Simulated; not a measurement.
A crystal relaxed with r2SCAN in a plane-wave code has space group I4/mmm (No. 139) and a = 4.123 Å, c = 17.427 Å.

```csv
atom,site,x,y,z
Sr,2a,0.0000,0.0000,0.0000
S,4e,0.5000,0.5000,0.3297
Xx,4e,0.0000,0.0000,0.3319
S,2b,0.5000,0.5000,0.0000
```

With r2SCAN the valence top lies at Γ and the conduction bottom at M, 2.84 eV higher; the smallest vertical gap, at Γ–M (0.60 of the way from Γ), is 3.02 eV. A second conduction valley, at X, lies only 3 meV higher, so their order isn't settled. HSE06 gives an indirect gap of 3.43 eV, from Γ to M; the least direct gap is 3.61 eV at Γ–M (0.60 of the way from Γ). A second conduction valley, at X, lies only 7 meV higher, so their order isn't settled. The PBE gap is indirect, 2.41 eV (Γ to M), below the direct gap of 2.58 eV at Γ–M (0.60 of the way from Γ). A second conduction valley, at X, lies only 3 meV higher, so their order isn't settled. Meshes: r2SCAN 8×8×8, HSE06 6×6×6, PBE 8×8×8. r2SCAN's ε∞ is 4.5 in all directions.

Problem. Which element is Xx?
A. Be
B. Ca
C. Mg
D. Ba

Solution. B. Xx is Ca: SrCa2S3 as one 6-atom ordering (I4/mmm) on the rocksalt lattice. Around Sr lie 6 S at 2.92–2.97 Å; around S lie 5 Ca at 2.82–2.92 Å and 1 Sr at 2.97 Å; around Ca lie 6 S at 2.82–2.93 Å; around S lie 4 Sr at 2.92 Å and 2 Ca at 2.93 Å.

Values at 0 K without nuclear motion; spin polarisation is off, and the phase may be a hypothetical one.

For a response run the program warns that the ground state's bands aren't all converged, so ε∞ carries an extra error.
